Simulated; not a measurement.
Method: r²SCAN, scalar-relativistic; collinear spin; PAW, 500 eV, Γ-centred 8×8×8 mesh, 0.05 eV Gaussian smearing; PAW files: the program's generated set soft_2.

A crystal of composition X2TeO2, relaxed at this level of theory, gives this pattern between 10° and 80°.

Cu Kα1 powder pattern (kinematic, no thermal factors).
```
2θ (°)  relative intensity
 14.03                   2
 23.51                   2
 30.98                 100
 31.90                  40
 42.99                   9
 43.15                   2
 45.74                  20
 54.52                  23
 56.28                  37
 64.58                  10
 66.69                   6
 71.33                   9
 75.34                   8
 75.84                   7
```

Problem. Which lattice and cell does the pattern come from?

Solution. Tetragonal, space group I4/mmm (No. 139), a = 3.964 Å, b = 3.964 Å, c = 12.612 Å, α = 90.00°, β = 90.00°, γ = 90.00°. The line positions fix the lattice at most, not the space group, and lines under 1 % of the strongest aren't listed; this is the group of the computed cell.

The calculation on X2TeO2, where X is one element, gave:

| Quantity | Value |
| --- | --- |
| Band gap | 1.77 eV |
| Smallest direct gap | 2.41 eV (over both spins) |
| Magnetic state | antiferromagnetic |
| Site spin moments | X 6.85, -6.85 μB |
| Spin moment of the cell | 0.00 μB |
| Bader charges | X 2.04; O -1.37; Te -1.33 e |
| f electrons (orthogonalised atomic orbitals) | X 7.09 |
| Formation energy from the elements (0 K, uncorrected) | -3.19 eV/atom |
| Bulk modulus (Birch–Murnaghan) | 81 GPa |
| Pressure derivative B0′ | 4.2 |

Sites: X on 4e, O on 4d, Te on 2a.

Problem. Which element is X?
A. Dy
B. Tb
C. Sm
D. Gd

Solution. D. X is Gd, so the compound is Gd2TeO2.

The start was a prototype's sites filled with these elements; the Crystallography Open Database holds the compound in this structure.

Semilocal functionals without a U place occupied f levels too high and empty ones too low, so gaps that touch them come out too small. Scalar-relativistic only: spin–orbit splittings of the heavy atoms' levels are missing. The run wasn't fully tested for a lower electronic state. Site moments are of spin, integrated over atomic spheres.

Run times: 6 of the runs behind this (inputs of 5 atoms) took 2.6 to 3.2 min of wall time each (median 2.7 min), on 4 threads of Arm Neoverse V2. Launch command: `dft run input.yaml --threads 4 --pin off --max-ram 8192MiB --backend cpu --events-out ev --progress --plain --runs-dir out`. The hosts were shared, so the times are rough. The program was a development build.
